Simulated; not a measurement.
Charge transition levels of Ga started on a Si site next to an O vacancy in α-quartz SiO2

Supercell of 71 atoms (a = 9.902 Å, b = 9.902 Å, c = 10.886 Å, α = 90.00°, β = 90.00°, γ = 120.00°), the single k point (¼, ¼, ¼) without its symmetry partners, the program with PAW and plane waves, without spin–orbit coupling. Each charge state was relaxed with PBEsol; other functionals are single points on PBEsol atoms; where several starts ran, each row takes the lowest. The valence top and gap of the host come from its small cell on a dense mesh, with the band extrema sought between the mesh points, lined up by the mean potential. Energies hold the monopole and alignment terms (assumed dielectric constant 4.5) and put the Fermi level at the host's valence top.

PBEsol (host gap 5.72 eV):

| charge | energy less that of q = +2 (eV) | moment (μB) | nearest atoms to the placed atom or the middle of the vacant sites (Å) |
| --- | --- | --- | --- |
| +2 | 0.000 | 1.0 | O 1.78, O 1.78, O 1.80, O 2.09 |
| +1 | -0.723 | 0 (no spin) | O 1.77, O 1.79, O 1.80, O 2.16 |
| −1 | 4.055 | 0 (no spin) | O 1.83, O 1.85, O 1.85, Si 2.43 |

**Question.** Where do the PBEsol transition levels lie? A level (q/q′) is [E(q′) − E(q)]/(q − q′).

**Answer.** Among the charges computed, from the valence top: (+2/+1) at -0.72 eV, below the gap; (+1/−1) at 2.39 eV, across charges that are missing here (it is a level only if those are never the lowest).

**Question.** With a host gap of 7.67 eV, estimate where HSE06 puts the levels of the charges +1, −1.

**Answer.** Among the charges computed, from the valence top: (+1/−1) at 3.48 eV, across charges that are missing here (it is a level only if those are never the lowest).

HSE06 (host gap 7.67 eV):

| charge | energy less that of q = +1 (eV) | moment (μB) | nearest atoms to the placed atom or the middle of the vacant sites (Å) |
| --- | --- | --- | --- |
| +1 | 0.000 | 0 (no spin) | O 1.77, O 1.79, O 1.80, O 2.16 |
| −1 | 6.961 | 0 (no spin) | O 1.83, O 1.85, O 1.85, Si 2.43 |

A level within a few tenths of an eV of an edge may be shallow, or near the edge only because that functional's gap is too small. A cell of this size at one k point can't place a shallow carrier.

Semilocal functionals tend to spread a hole or an electron that a hybrid traps, and a hybrid on PBEsol atoms lacks the distortion that traps it.

Each state relaxed from few starts and may have missed a lower structure; the structure can change with the charge, also beyond the atoms listed.

The alignment term reaches 0.83 eV here, and the levels are uncertain by a good part of that.

A level outside the gap means that one of its two charge states isn't stable for a Fermi level in the gap, in this cell.

The change from +1 to −1 is best read as the filling of a Ga–Si bond across the oxygen vacancy. Ga brings one valence electron fewer than Si, while removing a neutral O leaves two electrons behind, so the +1 state corresponds to Ga(III) beside an empty vacancy orbital. Adding two electrons brings Si to 2.43 Å from Ga, a normal covalent distance, and the Ga–O bonds lengthen as Ga becomes less positively charged. The paired state lies somewhat below mid-gap with both functionals; its higher position in HSE06 probably reflects mainly a lowered oxygen-derived valence top.

The +2 state offers no evidence of a deep donor level. With the bonding orbital already empty at +1, the next electron must come from essentially O 2p states, consistent with the small change in the short Ga–O distances. The neutral centre should hold a single electron in the Ga–Si orbital, but how its spin is shared between the two atoms can't be inferred from these closed-shell endpoints.

Wall time of the runs, where recorded: PBEsol single point (5 runs, 2 to 72 atoms), 2.1 to 27 s each on 2 to 8 threads, plus one NVIDIA GB300 GPU for 2 of the runs; PBEsol relaxation (3 runs, 71 atoms), 4.4 to 35 s each on one NVIDIA GB200 or GB300 GPU, with 8 threads; HSE06 single point (7 runs, 2 to 72 atoms), 3.9 s to 23 min each on 2 to 8 threads, plus one NVIDIA GB200 or GB300 GPU for 3 of the runs. They ran on 2 to 8 threads of Arm Neoverse V2 (where recorded), plus one NVIDIA GB200 or GB300 GPU for 8 of the runs. This isn't a like-for-like benchmark. Some machines were shared, so the times are rough. The program was a development build.
